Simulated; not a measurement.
**Structure search for ZrTi₃C₂**

Computed with an electronic-structure code, DFT PBE, scalar-relativistic, plane waves, PAW. Settings: cutoff 420 eV, Γ-centred meshes spaced at most about 0.3 Å⁻¹, and about 0.25 Å⁻¹ or finer for metals (2π included), Gaussian smearing. Cells run with spin keep no moment; the others have no spin polarisation.

Formation energies are uncorrected and refer to the elements' standard structures at the same level.

These are static total energies at zero pressure. Larger cells and other orderings weren't all tried, so the list isn't exhaustive. The reference form of C is held partly by dispersion forces, which this level lacks.

Invented guesses were relaxed alike, and ends that match in structure were merged. ΔE counts from the first row. Coordination counts C atoms around Ti and Zr (those within 1.25 times the shortest such distance or 1.15 times the sum of covalent radii, 1.27 where that leaves under three; a plus sign parts nearer from farther groups; the shortest distance is added where it exceeds 1.18 times the sum of covalent radii; a slash parts the counts of unlike sites). The ends were matched against large subsets of the Crystallography Open Database and the Materials Project, so a missing match doesn't prove that a structure is unreported.

| # | reached from | type and space group | atoms | Å³/atom | coordination | ΔE (meV/atom) | gap on mesh (eV) | in databases |
| --- | --- | --- | --- | --- | --- | --- | --- | --- |
| 1 | random cell | P4/mmm (No. 123) | 6 | 13.9 | Zr 2, Ti 2/4 | 0 | 0.00 | no match |
| 2 | LaB2Ru3 type (P6/mmm) | P6/mmm (No. 191) | 6 | 13.5 | Zr 6 from 3.2 Å, Ti 4 | 110 | 0.00 | no match |
| 3 | random cell | P4/mmm (No. 123) | 6 | 15.2 | Zr 8 from 3.5 Å, Ti 2/4 | 347 | 0.00 | no match |
| 4 | random cell | P6/mmm (No. 191) | 6 | 14.2 | Zr 12 from 3.7 Å, Ti 4 | 491 | 0.00 | no match |
| 5 | ErGa2Cu3 type (Cmmm) | Cmmm (No. 65) | 6 | 14.1 | Zr 8 from 3.2 Å, Ti 4 | 655 | 0.00 | no match |
| 6 | Zr2Al3Ni type (R-3m) | R-3m (No. 166) | 6 | 20.5 | Zr 6+2 from 3.3 Å, Ti 2 | 1654 | 0.00 | no match |

The lowest: Space group P4/mmm (No. 123), tetragonal, a = 4.322 Å, c = 4.464 Å. Zr has 2 C at 2.23 Å and 12 Ti at 3.06–3.11 Å; Ti on a site of symmetry mmm has 4 C at 2.16 Å, 8 Ti at 3.06–3.11 Å and 4 Zr at 3.11 Å; around Ti on a site of symmetry 4/mmm lie 2 C at 2.23 Å, 4 Zr at 3.06 Å and 8 Ti at 3.11 Å; around C on its first site lie 4 Ti at 2.16 Å and 2 Zr at 2.23 Å; around C on its second site lie 6 Ti at 2.16–2.23 Å. Its energy over the elements is −0.45 eV/atom. It lies below the elements, which doesn't yet make it stable against other compounds or structures. An observed structure of this formula, if there is one, may be missing.

```
Zr Ti C
1.0
     4.32226    0.00000    0.00000
     0.00000    4.32226    0.00000
     0.00000    0.00000    4.46440
Zr Ti C
1 3 2
Cartesian
  0.0000 0.0000 0.0000
  0.0000 2.1611 2.2322
  2.1611 0.0000 2.2322
  2.1611 2.1611 0.0000
  0.0000 0.0000 2.2322
  2.1611 2.1611 2.2322
```

The second: Space group P6/mmm (No. 191), hexagonal, a = 5.512 Å, c = 3.082 Å. Around Zr lie 2 Zr at 3.08 Å, 12 Ti at 3.16 Å and 6 C at 3.18 Å; around Ti lie 4 C at 2.21 Å, 4 Ti at 2.76 Å, 2 Ti at 3.08 Å and 4 Zr at 3.16 Å; C has 6 Ti at 2.21 Å, 5 C at 3.08–3.18 Å and 3 Zr at 3.18 Å. Counting C atoms around Ti and Zr, the first has Zr 2, Ti 2/4 and the second has Zr 6 from 3.2 Å, Ti 4. Cells relaxed within their symmetry can be saddle points.

```cif
data_structure
_symmetry_space_group_name_H-M 'P6/mmm'
_symmetry_Int_Tables_number 191
_cell_length_a 5.5117
_cell_length_b 5.5117
_cell_length_c 3.0816
_cell_angle_alpha 90.000
_cell_angle_beta 90.000
_cell_angle_gamma 120.000
_cell_volume 81.07
loop_
_atom_site_label
_atom_site_type_symbol
_atom_site_symmetry_multiplicity
_atom_site_Wyckoff_symbol
_atom_site_fract_x
_atom_site_fract_y
_atom_site_fract_z
_atom_site_occupancy
Zr1 Zr 1 a 0.00000 0.00000 0.00000 1
Ti1 Ti 3 g 0.50000 0.00000 0.50000 1
C1 C 2 c 0.33333 0.66667 0.00000 1
```

Some structure types and database cells were kept out of the candidates from the start, so a known form may be missing.
